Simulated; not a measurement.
Method: r2SCAN, no spin polarisation; PAW, plane waves to 500 eV, 5×3×2 (shifted by 0, 0, 0.5 steps) mesh, fermi-dirac occupations (width 0.0429 eV), atoms fixed.

Computed maps in the lattice plane spanned by b (left to right, 8.14 Å, 25 points from zero) and c (bottom to top, 10.56 Å, 26 points from zero), 90° apart, at height 0.012 along a. The fields are smooth PAW ones with compensation charges, not the true ones near nuclei.

Valence density. Digits on a logarithmic scale: 0 up to 0.03 e/Å³, each further digit a factor of 1.6, 9 from 1.3 e/Å³ up:
```
2222235799997532112222222
1111124577765321123343322
1000012345543211234555432
1000000112211002356776542
3210000000000012469999654
5431000000000013579999765
7653200000000013569999877
9965311001100012456787789
9985321122221123445566799
9975321222333345555445689
7754321223334567876544567
5543211222334689998644455
4322211122235699999654344
2222222221124689998643322
1123344321113467776532211
1134555542111345555432110
1235688653211234555432111
2356999964311245677654322
4567999975311346999975444
6677999964321357999986556
9977777654322346899976679
9996555544332345677666699
9986444455544344554445689
9865434678765444333233568
6654345799997543322122345
4443345899997543211112233
```

ELF. Ten even steps from '0' (0.00) to '9' (0.81):
```
0110137874478630000011000
0000027999998610012332100
0000014899997300145655310
0000001357752002565444431
4310000000000015753112344
7765200000000037751001478
5567520000000026753003786
1357731111100013775557752
0146731112111112456667520
0257621122222346665333320
4566310112234677777521234
5652000011236774357731245
3210000000136872627752123
0000011000026775357741111
0001222210003677777521000
0013455542001357776310000
0123344555200257877642000
2343200256400377655555311
6774100146510365300256655
5697411356510354100157865
1368754577410144311358853
0035655677521134444468630
0033223688753223444446530
3443114787765322221113444
5542126763366532110000245
3321137844247631000000012
```

Q: The cell is Ge11As2. Which atoms lie within 0.2 Å of this plane, and where (fractions of b and c)?

A: As at (0.38, 0.00), As at (0.64, 0.50), Ge at (0.70, 0.23), Ge at (0.00, 0.14), Ge at (0.99, 0.65), Ge at (0.22, 0.27), Ge at (0.78, 0.77). The whole cell:
```xyz
13
Lattice="3.5802 0.0046 0.0325 0.0107 8.1399 0.0356 0.0926 0.0437 10.5603" Properties=species:S:1:pos:R:3 pbc="T T T"
As    0.0466    3.0699    0.0259
As    0.0852    5.2299    5.3317
Ge    1.7725    1.6494    4.4201
Ge    1.8140    6.7321    9.7028
Ge    3.5712    5.7435    2.5240
Ge    0.1064    0.0129    1.4863
Ge    3.5329    8.0833    6.9245
Ge    0.0818    1.8098    2.9036
Ge    3.6418    6.3951    8.1524
Ge    1.8644    0.4543    0.1409
Ge    1.7994    7.5693    5.3171
Ge    2.0451    4.9304    0.9128
Ge    2.0245    3.0738    6.2238
```

Origin: a cell with a point defect, so it need not be a known compound. Caveats: the k mesh is coarse if the cell is a metal; atoms or cell far from equilibrium.

Time and hardware: the run behind this (13 atoms in its input) needed 2.8 min (wall time) on 2 threads (processor not recorded). The program was a development build.
